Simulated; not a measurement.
The cell below belongs to a search over invented structures; it isn't taken from experiment.

Input and command of a plane-wave DFT calculation:

```yaml
crystal:
  lattice:
    - [5.60864844, 0.0, 0.0]
    - [0.0, 5.60864844, 0.0]
    - [0.0, 0.0, 5.24492864]
  atoms:
    - { symbol: Tb, position: [0.0, 0.0, 0.0] }
    - { symbol: Tb, position: [0.5, 0.5, 0.0] }
    - { symbol: Tb, position: [0.0, 0.5, 0.66328182] }
    - { symbol: Tb, position: [0.5, 0.0, 0.33671818] }
    - { symbol: Tl, position: [0.0, 0.0, 0.5] }
    - { symbol: Tl, position: [0.5, 0.5, 0.5] }
basis:
  ecutwfc: 690
kpoints:
  mp_grid: { grid: [3, 3, 3] }
hamiltonian:
  xc: pbe
  pseudopotentials:
    kind: paw
    paw: { Tb: "pseudopotentials/pbe/nc/lanthanide_3plus/Tb.nc.paw" }
scf:
  occupations: { method: gaussian, width: 0.2 }
  lower_state_search: "off"
output:
  forces: true
  stress: true
  eigenvalues: true
relax:
  adjacent_minimum: "off"
  f_tol: 0.08
  max_steps: 16
  cell: { stress_tol: 0.8 }
```

```bash
dft run input.yaml --threads 1 --pin off --max-ram 2816MiB --backend cpu --events-out ev --progress --plain --runs-dir out
```

Processor: Intel(R) Xeon(R) Processor @ 2.50GHz (Skylake/Cascade Lake), 1 thread, on a host shared with other jobs.

Task: How long does it run, and how much memory does it take?

Result: About 2.9 min, peak memory 0.56 GiB. It solves 42 bands at 6 k points (after reduction by symmetry) with about 8949 plane waves (on the last cell), in 54 SCF iterations over 8 ionic steps.

With its 4f electrons in the core of a norm-conserving potential, the lanthanide is trivalent by construction, without f bands, f moments or other valences.
